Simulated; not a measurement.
Level of theory: DFT PBE, scalar-relativistic, plane waves, PAW. Cutoff 420 eV, Γ-centred meshes of about 0.25 Å⁻¹ or finer for metals and 0.3 Å⁻¹ for insulators (2π included), Gaussian smearing. These runs have no spin polarisation.

A search over trial structures of TiSeF₂ gave this relaxed cell.

```
CELL_PARAMETERS angstrom
3.92078 0.00000 0.00000
0.00000 3.92078 0.00000
0.00000 0.00000 4.93637
ATOMIC_POSITIONS crystal
Ti 0.00000 0.00000 0.00000
Se 0.00000 0.00000 0.50000
F 0.50000 0.00000 0.00000
F 0.00000 0.50000 0.00000
```

Wave vectors count in units of this cell's reciprocal vectors.

Question: Is it a true minimum?

Answer: No. The phonons on a 2×2×2 q mesh of the computed 4-atom cell go imaginary, to 329i cm⁻¹ at q = (0.00, 0.00, 0.00). (Phonon run: 10×10×8 k mesh, Gaussian smearing of 0.10 eV.) With atoms moved at random and symmetry off, it falls by 39 meV/atom into P4mm (No. 99). Conventional cell: a = 3.885 Å, c = 5.316 Å. Ti is surrounded by 4 F at 1.97 Å, 1 Se at 2.23 Å and 1 Se at 3.08 Å; around Se lies 1 Ti at 2.23 Å; around F lie 2 Ti at 1.97 Å.

```yaml
crystal:
  lattice:
    - [3.88507, 0.00000, 0.00000]
    - [0.00000, 3.88507, 0.00000]
    - [0.00000, 0.00000, 5.31648]
  atoms:
    - { symbol: Ti, position: [0.50000, 0.50000, 0.95020] }
    - { symbol: Se, position: [0.50000, 0.50000, 0.53014] }
    - { symbol: F, position: [0.50000, 0.00000, 0.00983] }
    - { symbol: F, position: [0.00000, 0.50000, 0.00983] }
```

Phonons of metals hang on the k mesh and the smearing.

Wall times, where recorded: PBE cell relaxation (2 runs, 4 atoms), 24 to 31 s each on one thread; PBE phonon run, 6.7 min on 3 threads. They ran on Intel Xeon Platinum 8488C (Sapphire Rapids). Launch command of the longest: `dft run input.yaml --threads 3 --pin off --max-ram 7680MiB --backend cpu --events-out ev --progress --plain --runs-dir out`. The times give a sense of scale, and aren't a controlled comparison. The hosts were shared with other jobs. The program was a development build.
